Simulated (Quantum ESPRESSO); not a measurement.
CrN:

```
CELL_PARAMETERS angstrom
2.60648 0.00000 0.00000
0.00000 2.60648 0.00000
0.00000 0.00000 2.60648
ATOMIC_POSITIONS crystal
Cr 0.00000 0.00000 0.00000
N 0.50000 0.50000 0.50000
```

The cell comes from a database or a generator and needn't be the stable form of this composition.

| Quantity | Value |
| --- | --- |
| Program | Quantum ESPRESSO 7.5 |
| Task | Wannier functions |
| Functional | LDA |
| Potentials or basis | PseudoDojo 0.4.1 SR LDA standard |
| Cutoff | 1279 eV |
| Density cutoff | 5116 eV |
| k mesh | 8 × 8 × 8 |
| Occupations | fermi-dirac, width 0.05 eV |
| Spin | collinear spin, ferromagnetic start |
| Starting moments | [3.0, 0.0] μB |
| Iterations | 0 |
| Form of the LDA correlation | PW92 |
| Mixing beta | 0.3 |
| Most SCF iterations | 120 |
| SCF threshold | 4e-10 Ry |
| k mesh for the Wannier functions | 6 × 6 × 6 |
| Projections | Cr spd, N sp |

Start: atomic projections with disentanglement, frozen window up to 2.0 eV over the reference level; the lowest 4 bands are left out; no minimisation of the spread. The reference level is the Fermi level, or the middle of the gap.

Q: With atomic projections with disentanglement, how many functions result, how localised are they, and how well do they interpolate the bands?

A: 26 functions with spreads from 0.56 to 2.00 Å², 26.3 Å² in all; they miss the direct bands by 7 meV (root mean square).

Spin up: Wannier functions:
```csv
function,nearest atom,distance (Å),spread (Å²),on-site energy from the reference level (eV)
1,1 Cr,0.00,1.88,9.92
2,1 Cr,0.00,1.98,15.37
3,1 Cr,0.00,1.98,15.38
4,1 Cr,0.00,1.98,15.38
5,1 Cr,0.00,0.60,-1.06
6,1 Cr,0.00,0.60,-1.06
7,1 Cr,0.00,0.60,-1.06
8,1 Cr,0.00,0.60,-1.06
9,1 Cr,0.00,0.60,-1.06
10,2 N,0.00,0.61,-11.24
11,2 N,0.00,0.56,-1.25
12,2 N,0.00,0.56,-1.25
13,2 N,0.00,0.56,-1.25
```
Spin down: Wannier functions:
| function | nearest atom | distance (Å) | spread (Å²) | on-site energy from the reference level (eV) |
| --- | --- | --- | --- | --- |
| 1 | 1 Cr | 0.00 | 1.90 | 10.33 |
| 2 | 1 Cr | 0.00 | 1.99 | 15.74 |
| 3 | 1 Cr | 0.00 | 2.00 | 15.72 |
| 4 | 1 Cr | 0.00 | 1.99 | 15.73 |
| 5 | 1 Cr | 0.00 | 0.61 | -0.22 |
| 6 | 1 Cr | 0.00 | 0.61 | 0.07 |
| 7 | 1 Cr | 0.00 | 0.61 | 0.07 |
| 8 | 1 Cr | 0.00 | 0.61 | -0.22 |
| 9 | 1 Cr | 0.00 | 0.61 | 0.07 |
| 10 | 2 N | 0.00 | 0.60 | -11.48 |
| 11 | 2 N | 0.00 | 0.57 | -1.51 |
| 12 | 2 N | 0.00 | 0.57 | -1.51 |
| 13 | 2 N | 0.00 | 0.57 | -1.51 |

Parts of the spread (Å²): spin up: invariant 7.38, diagonal 0.000, off-diagonal 5.73, total 13.11; spin down: invariant 7.45, diagonal 0.000, off-diagonal 5.77, total 13.23. Against the direct bands the interpolation misses by 7 meV (root mean square) and 105 meV at most, for states up to 1 eV over the reference level.

Caveat: a cell with one magnetic atom can't hold antiferromagnetic order, which such compounds often take.

Cost: the Quantum ESPRESSO run behind this (2 atoms in its input) needed 4 min (wall time) on one thread of Intel Xeon Platinum 8559C (Emerald Rapids). The host was shared, so the time is rough.
